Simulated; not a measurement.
The calculation used an electronic-structure code, DFT PBE, scalar-relativistic, plane waves, PAW. All cells share a 420 eV cutoff and Γ-centred k meshes spaced at most about 0.3 Å⁻¹ (about 0.25 or finer for metals, 2π included). No spin polarisation in the final relaxations.

All energies are static (0 K, no zero-point motion). All come from trial cells, and lower structures may exist.

Question: Order these relaxed structures of C by energy, lowest first, with the energy over the lowest of them.
1.

Space group Imma (No. 74). a = 2.547 Å, b = 4.940 Å, c = 4.203 Å, α = 90.00°, β = 90.00°, γ = 90.00°
| atom | site | symmetry | x | y | z |
| --- | --- | --- | --- | --- | --- |
| C | 8h | m.. | 0.0000 | 0.9129 | 0.6458 |

2.

Space group Cmmm (No. 65). a = 3.445 Å, b = 8.453 Å, c = 3.445 Å, α = 90.00°, β = 90.00°, γ = 90.00°
| atom | site | symmetry | x | y | z |
| --- | --- | --- | --- | --- | --- |
| C | 4k | mm2 | 0.0000 | 0.0000 | 0.1991 |
| C | 4h | 2mm | 0.3009 | 0.0000 | 0.5000 |

3.

Space group P4_2/mmc (No. 131). a = 3.438 Å, b = 3.438 Å, c = 4.459 Å, α = 90.00°, β = 90.00°, γ = 90.00°
| atom | site | symmetry | x | y | z |
| --- | --- | --- | --- | --- | --- |
| C | 2e | -4m2 | 0.0000 | 0.0000 | 0.2500 |
| C | 4l | m2m. | 0.6937 | 0.0000 | 0.5000 |

4.

Space group P6/mmm (No. 191). a = 2.466 Å, b = 2.466 Å, c = 4.424 Å, α = 90.00°, β = 90.00°, γ = 120.00°
```json
{"atom": "C", "site": "2d", "symmetry": "-6m2", "x": "0.3333", "y": "0.6667", "z": "0.5000"}
```

Answer: 4 (0 meV/atom), 1 (497 meV/atom), 2 (511 meV/atom), 3 (695 meV/atom). Forms: 4 P6/mmm; 1 Imma; 2 Cmmm; 3 P4_2/mmc. Counting all near atoms (those within 1.25 times the shortest such distance or 1.15 times the sum of covalent radii; a plus sign parts nearer from farther groups; a slash parts the counts of unlike sites): cell 4 has C 3; cell 1 has C 4; cell 2 has C 3; cell 3 has C 1+2/4.

The k mesh leaves some 4 meV/atom of noise in the energy of each metallic cell. No dispersion correction is applied, so the spacing and binding between layers, chains or molecules are poorly described (P6/mmm, Cmmm), and this can change margins and order among such cells. With atoms moved at random, Imma came back. Other cells relaxed within their symmetry can be saddle points. The part of the Crystallography Open Database at hand lists C in space groups No. 58, 69, 71, 141, 166 and others; sharing a group (P6/mmm) doesn't make a cell the listed structure. Some types were kept out of the candidates beforehand, so the set may lack a known form.

Cost: 4 of the runs behind this (PBE cell relaxation; inputs of 2 to 6 atoms) took 5 to 37 s of wall time each, on one thread of Arm Neoverse V1 or Arm Neoverse V2. Launch command: `dft run input.yaml --threads 1 --pin off --max-ram 2560MiB --backend cpu --events-out ev --progress --plain --runs-dir out`. The hosts were shared with other jobs. The program was a development build.
